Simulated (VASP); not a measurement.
# Mg2ZnO3 (Immm) in VASP: density of states with PBE

Aim: the density of states of Mg2ZnO3 with PBE.

Program: VASP 6.6.1. These are calculated values, not measurements. Logs are shortened: lines on timing, memory, paths and dates and some standing lists are left out, and cuts for length are marked.

## 1. The structure

It takes space group Immm (No. 71, orthorhombic). The conventional cell has a = 3.029 Å, b = 4.275 Å, c = 9.071 Å, α = 90.00°, β = 90.00°, γ = 90.00°. Around Mg (site symmetry mm2) lie 6 O at 2.12 to 2.14 Å. Around Zn (site symmetry mmm) lie 6 O at 2.14 to 2.17 Å. Around O (site symmetry mm2) lie 4 Mg at 2.12 to 2.14 Å and 2 Zn at 2.17 Å. Around O (site symmetry mmm) lie 4 Mg at 2.13 Å and 2 Zn at 2.14 Å.

The cell was built by a generator and needn't be a form met in nature.

## 2. Density of states, PBE

POSCAR reads:

```
Mg2ZnO3
1.0
   -1.5142800000      2.1377000000      4.5355900000
    1.5142800000     -2.1377000000      4.5355900000
    1.5142800000      2.1377000000     -4.5355900000
Mg Zn O
2 1 3
Direct
    0.3343660000      0.3343660000      0.0000000000
    0.6656340000      0.6656340000      0.0000000000
    0.0000000000      0.0000000000      0.0000000000
    0.1715510000      0.6715510000      0.5000000000
    0.8284490000      0.3284490000      0.5000000000
    0.5000000000      0.0000000000      0.5000000000
```

INCAR.step1 reads:

```
PREC = Accurate
ENCUT = 520
EDIFF = 1E-7
ISMEAR = 0
SIGMA = 0.03
LREAL = False
LASPH = True
NELM = 80
ALGO = Normal
ISIF = 2
LWAVE = False
LCHARG = True
GGA = PE
NBANDS = 26
KPAR = 4
```

KPOINTS.step1 reads:

```
regular mesh
0
Gamma
  10 10 10
```

INCAR.step2 reads:

```
PREC = Accurate
ENCUT = 520
EDIFF = 1E-7
ISMEAR = -5
SIGMA = 0.03
LREAL = False
LASPH = True
NELM = 80
ALGO = Normal
ISIF = 2
LWAVE = False
LCHARG = False
GGA = PE
LORBIT = 11
NBANDS = 26
KPAR = 4
NEDOS = 2001
ICHARG = 11
```

KPOINTS.step2 reads:

```
regular mesh
0
Gamma
  15 15 15
```

Potentials or basis: VASP PAW PBE potentials, release 64 (Mg, Zn, O).

On the command line:

```sh
$ cat potpaw_PBE.64/Mg/POTCAR potpaw_PBE.64/Zn/POTCAR potpaw_PBE.64/O/POTCAR > POTCAR
$ cp INCAR.step1 INCAR
$ cp KPOINTS.step1 KPOINTS
$ mpirun -np 4 vasp_std > vasp.out
$ cp INCAR.step2 INCAR
$ cp KPOINTS.step2 KPOINTS
$ mpirun -np 4 vasp_std > vasp.out
```

OUTCAR:

```text
PREC = Accurate
   ENCUT = 520
   EDIFF = 1E-7
   ISMEAR = -5
   LREAL = False
   LASPH = True
   NELM = 80
   ISIF = 2
   GGA = PE
   LORBIT = 11
   ICHARG = 11

 ion  position               nearest neighbor table
   1  0.334  0.334  0.000-   4 2.12   4 2.12   6 2.13   6 2.13   5 2.14   5 2.14   2 3.00   3 3.02
                             3 3.02   3 3.02   3 3.02   3 3.03   2 3.03   2 3.03   2 3.03   2 3.03
   2  0.666  0.666  0.000-   5 2.12   5 2.12   6 2.13   6 2.13   4 2.14   4 2.14   1 3.00   3 3.02
                             3 3.02   3 3.02   3 3.02   3 3.03   1 3.03   1 3.03   1 3.03   1 3.03
   3  0.000  0.000  0.000-   6 2.14   6 2.14   5 2.17   4 2.17   5 2.17   4 2.17   2 3.02   2 3.02
                             2 3.02   1 3.02   1 3.02   1 3.02   2 3.02   1 3.02   2 3.03   1 3.03
   4  0.172  0.672  0.500-   1 2.12   1 2.12   2 2.14   2 2.14   3 2.17   3 2.17
   5  0.828  0.328  0.500-   2 2.12   2 2.12   1 2.14   1 2.14   3 2.17   3 2.17
   6  0.500  0.000  0.500-   2 2.13   1 2.13   2 2.13   1 2.13   3 2.14   3 2.14

  LATTYP: Found a body centered orthorhombic cell.
 ALAT       =     3.0285600000
 B/A-ratio  =     1.4116940064
 C/A-ratio  =     2.9952122461

  Lattice vectors:

 A1 = (  -1.5142800000,   2.1377000000,   4.5355900000)
 A2 = (   1.5142800000,  -2.1377000000,   4.5355900000)
 A3 = (   1.5142800000,   2.1377000000,  -4.5355900000)

Analysis of symmetry for initial positions (statically):
=====================================================================
 Subroutine PRICEL returns:
 Original cell was already a primitive cell.

 Routine SETGRP: Setting up the symmetry group for a
 body centered orthorhombic supercell.

 Subroutine GETGRP returns: Found  8 space group operations
 (whereof  8 operations were pure point group operations)
 out of a pool of  8 trial point group operations.

The static configuration has the point symmetry D_2h.

Analysis of symmetry for dynamics (positions and initial velocities):
=====================================================================
 Subroutine PRICEL returns:
 Original cell was already a primitive cell.

 Routine SETGRP: Setting up the symmetry group for a
 body centered orthorhombic supercell.

 Subroutine GETGRP returns: Found  8 space group operations
 (whereof  8 operations were pure point group operations)
 out of a pool of  8 trial point group operations.

The dynamic configuration has the point symmetry D_2h.

 Subroutine INISYM returns: Found  8 space group operations
 (whereof  8 operations are pure point group operations),
 and found     1 'primitive' translations

[... 121 lines left out ...]
   IALGO  =     38    algorithm
   IMIX   =      4    mixing-type and parameters
     AMIX     =   0.40;   BMIX     =  1.00
     AMIX_MAG =   1.60;   BMIX_MAG =  1.00
  volume/ion in A,a.u.               =       9.79        66.05
  Fermi-wavevector in a.u.,A,eV,Ry     =   1.364433  2.578405 25.329661  1.861678
  Thomas-Fermi vector in A             =   2.490749
   LORBIT       =     11    0 simple, 1 ext, 2 COOP (PROOUT), +10 PAW based schemes
   GGA     = PE    functional components
   LHFCALC =     F    Hartree Fock is set to
   AEXX    =    0.0000 exact exchange contribution
   IVDW    =     0    specifies the selected vdW correction
   LEPSILON=     F    determine dielectric tensor
   LRPA    =     F    only Hartree local field effects (RPA)
 non-spin polarized calculation
 Fermi weights with tetrahedron method with Bloechl corrections
  energy-cutoff  :      520.00
  volume of cell :       58.73
 maximum number of plane-waves:      1601

 number of electron      33.9999993 magnetization

 Free energy of the ion-electron system (eV)
  ---------------------------------------------------
  ext. energy  EPLUGINS =         0.00000000
  ---------------------------------------------------
  free energy    TOTEN  =       -32.49062311 eV

  energy without entropy =      -32.49062311  energy(sigma->0) =      -32.49062311

 E-fermi :   2.9979     XC(G=0): -11.3399

 val. band max:        2.9917023050   @ k =   0.4667   0.1333  -0.0000
 cond. band min:       5.6691403436   @ k =   0.0000   0.0000   0.0000
 fundamental gap:      2.6774380386
 Fermi energy:         2.9978942494

 k-point     1 :       0.0000    0.0000    0.0000
  band No.  band energies     occupation
      1     -14.7446      2.00000
      2     -13.3848      2.00000
      3     -13.2324      2.00000
      4      -2.3473      2.00000
      5      -1.8684      2.00000
      6      -1.7861      2.00000
[... 685 lines left out ...]
     25      17.0143      0.00000
     26      17.2304      0.00000

 [... further k-points ...]

------------------------ aborting loop because EDIFF is reached ----------------------------------------

  FORCE on cell =-STRESS in cart. coord.  units (eV):
  Direction    XX          YY          ZZ          XY          YZ          ZX
  --------------------------------------------------------------------------------------
  -------------------------------------------------------------------------------------
  Total       -0.0005069     -0.0187233      0.0035926     -0.0000000      0.0000000      0.0000000
  in kB       -0.0138277     -0.5107958      0.0980092     -0.0000000      0.0000000      0.0000000
  external PRESSURE =      -0.1422048 kB  Pullay stress =       0.0000000 kB

 VOLUME and BASIS-vectors are now :
 -----------------------------------------------------------------------------
  energy-cutoff  :      520.00
  volume of cell :       58.73
      direct lattice vectors                 reciprocal lattice vectors
    -1.514280000  2.137700000  4.535590000     0.000000000  0.233896244  0.110239241
     1.514280000 -2.137700000  4.535590000     0.330189925  0.000000000  0.110239241
     1.514280000  2.137700000 -4.535590000     0.330189925  0.233896244  0.000000000

 POSITION                                       TOTAL-FORCE (eV/Angst)
 -----------------------------------------------------------------------------------
      0.00000      0.00000      3.03309         0.000000     -0.000000     -0.002000
      0.00000      0.00000      6.03809        -0.000000     -0.000000      0.002000
      0.00000      0.00000      0.00000        -0.000000      0.000000      0.000000
      1.51428      0.00000      1.55617         0.000000      0.000000     -0.000077
      0.00000      2.13770      2.97942        -0.000000      0.000000      0.000077
      0.00000      2.13770      0.00000        -0.000000      0.000000      0.000000
 -----------------------------------------------------------------------------------
    total drift:                               -0.000000      0.000000      0.000000

  FREE ENERGIE OF THE ION-ELECTRON SYSTEM (eV)
  ---------------------------------------------------
  free  energy   TOTEN  =       -32.4906231145 eV

  energy  without entropy=      -32.4906231145  energy(sigma->0) =      -32.49062311

 total charge

# of ion       s       p       d       tot
------------------------------------------
    1        0.142   0.164   0.071   0.378
    2        0.142   0.164   0.071   0.378
    3        0.404   0.401   9.906  10.711
    4        1.549   3.500   0.000   5.049
    5        1.549   3.500   0.000   5.049
    6        1.549   3.503   0.000   5.051
--------------------------------------------------
tot          5.334  11.232  10.049  26.616
```

OUTCAR.step1:

```text
PREC = Accurate
   ENCUT = 520
   EDIFF = 1E-7
   ISMEAR = 0
   LREAL = False
[... 938 lines left out ...]
      0.00000      0.00000      0.00000        -0.000000     -0.000000      0.000000
      1.51428      0.00000      1.55617        -0.000000      0.000000      0.000206
      0.00000      2.13770      2.97942         0.000000     -0.000000     -0.000206
      0.00000      2.13770      0.00000        -0.000000     -0.000000      0.000000
 -----------------------------------------------------------------------------------
    total drift:                               -0.000000     -0.000000      0.000000

  FREE ENERGIE OF THE ION-ELECTRON SYSTEM (eV)
  ---------------------------------------------------
  free  energy   TOTEN  =       -32.4903185082 eV

  energy  without entropy=      -32.4903185082  energy(sigma->0) =      -32.49031851
```

Wall time 8.1 min (4 MPI ranks of Intel Xeon Platinum 8375C at 2.90GHz (Ice Lake), shared host); peak memory 0.8 GiB.

Results:

| Quantity | Value |
| --- | --- |
| Valence electrons inside the program's atomic spheres | Mg 0.38; Zn 10.71; O 5.05 |

States per cell in windows of 1 eV (zero at the valence-band top; states under -8 eV left out):
```
from (eV)  total  Zn3_d  O6_p  O4_p  O5_p  Zn3_s  Zn3_p
     -8.0   0.00   0.00  0.00  0.00  0.00   0.00   0.00
     -7.0   0.00   0.00  0.00  0.00  0.00   0.00   0.00
     -6.0   3.70   1.82  0.33  0.24  0.24   0.14   0.02
     -5.0   7.77   5.38  0.32  0.37  0.37   0.11   0.07
     -4.0   3.63   1.34  0.37  0.37  0.37   0.05   0.08
     -3.0   3.56   0.55  0.60  0.55  0.55   0.04   0.06
     -2.0   5.59   0.29  1.28  1.10  1.10   0.02   0.10
     -1.0   3.82   0.56  0.62  0.87  0.87   0.00   0.02
      0.0   0.01   0.00  0.00  0.00  0.00   0.00   0.00
      1.0   0.00   0.00  0.00  0.00  0.00   0.00   0.00
      2.0   0.01   0.00  0.00  0.00  0.00   0.00   0.00
      3.0   0.10   0.00  0.00  0.01  0.01   0.02   0.00
      4.0   0.32   0.00  0.02  0.03  0.03   0.07   0.01
      5.0   0.81   0.00  0.05  0.08  0.08   0.25   0.02
      6.0   0.91   0.00  0.08  0.05  0.05   0.18   0.06
      7.0   1.19   0.01  0.07  0.06  0.06   0.08   0.13
```
